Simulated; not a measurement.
Computed with an electronic-structure code, not measured. Plane-wave DFT: an element X is put into a periodic supercell of the crystal below and the atoms relax. X is one of the candidates, and is told by the neutral defect's formation energy over the elements (uncorrected), its moments where the run had spin, and its relaxed neighbours, eight at most.

```
cell
1.0
     0.0000    2.9414    2.9414
     2.9414    0.0000    2.9414
     2.9414    2.9414    0.0000
La S
1 1
Direct
  0.5000 0.5000 0.5000
  0.0000 0.0000 0.0000
```

| quantity | value |
| --- | --- |
| host atoms in supercell | 32 |
| functional | PBE |
| wave cutoff | 420 eV |
| k mesh | 3, 3, 3 |
| k shift | 0, 0, 0 mesh steps |
| gaussian smearing | 0.05 eV |
| start displacement | 0 angstrom |
| electrons started on | no chosen atoms |
| candidate elements | H, C, O, F, Mg, Se |
| found formation energy | -0.427 eV |
| found largest move from host sites | 0.162 angstrom |

```csv
supercell vector,supercell times a (host cell vectors),supercell times b (host cell vectors),supercell times c (host cell vectors)
A,-3,1,1
B,1,1,-3
C,1,-3,1
```

```csv
change element,change kind,change place a (host cell vectors),change place b (host cell vectors),change place c (host cell vectors)
X,on S,0,-1,0
```

| found neighbour element | found neighbour distance (angstrom) |
| --- | --- |
| La | 2.779 |
| La | 2.779 |
| La | 2.779 |
| La | 2.779 |
| La | 2.779 |
| La | 2.779 |

Problem. Which element is X?

Solution. O.

Caveats: the atoms kept the symmetry of the start, so a distorted state could lie lower; the supercell is small.

Wall-clock times: PBE cell relaxation (2 atoms), 1.4 s; PBE single point (32 atoms), 4.1 s; PBE relaxation (32 atoms), 22 s. They ran on 8 threads of Intel Xeon Platinum 8488C (Sapphire Rapids). Launch command: `dft run input.yaml --threads 8 --pin off --max-ram 14336MiB --backend cpu --events-out ev --progress --plain --runs-dir out`. This isn't a like-for-like benchmark. The machines were shared, so the times are rough. The program was a development build.
